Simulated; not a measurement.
Input and command of a calculation (plane waves; scalar-relativistic PAW potentials unless the input names others):

```yaml
crystal:
  lattice:
    - [3.0903697235, 0.0, 0.0]
    - [-1.5451848618, 2.6763386877, 0.0]
    - [0.0, 0.0, 42.4438987264]
  atoms:
    - { symbol: Xx, position: [0.0, 0.0, 0.4350891091] }
    - { symbol: O, position: [0.3333333333, 0.6666666667, 0.4640532195] }
    - { symbol: O, position: [0.3333333333, 0.6666666667, 0.4060974539] }
    - { symbol: Sn, position: [0.6666666667, 0.3333333333, 0.5649108909] }
    - { symbol: O, position: [0.3333333333, 0.6666666667, 0.5939025461] }
    - { symbol: O, position: [0.3333333333, 0.6666666667, 0.5359467805] }
  periodic: [true, true, false]
basis:
  ecutwfc: 420
kpoints:
  mp_grid: { grid: [12, 12, 1] }
hamiltonian:
  xc: pbe
  dispersion: d3bj
scf:
  occupations: { method: gaussian, width: 0.02 }
  max_iter: 50
output:
  forces: true
  eigenvalues: true
  stress: true
```

```bash
dft run input.yaml --threads 1 --pin off --max-ram 2560MiB --backend cpu --events-out ev --progress --plain --runs-dir out
```

Problem. What will the program do with this input?

Solution. The program refuses it, because of an unknown element (crystal.atoms[0].symbol: "Sn" → "Xx"). With the sound run's settings it is accepted.

Abridged log:
```
Error: YAML parse error: error: line 7 column 17: `Xx` is not an element symbol (H … Og, case-exact)
 --> <input>:7:17
  |
5 |     - [0.0, 0.0, 42.4438987264]
6 |   atoms:
7 |     - { symbol: Xx, position: [0.0, 0.0, 0.4350891091] }
  |                 ^ `Xx` is not an element symbol (H … Og, case-exact)
8 |     - { symbol: O, position: [0.3333333333, 0.6666666667, 0.4640532195] }
9 |     - { symbol: O, position: [0.3333333333, 0.6666666667, 0.4060974539] }
  |
```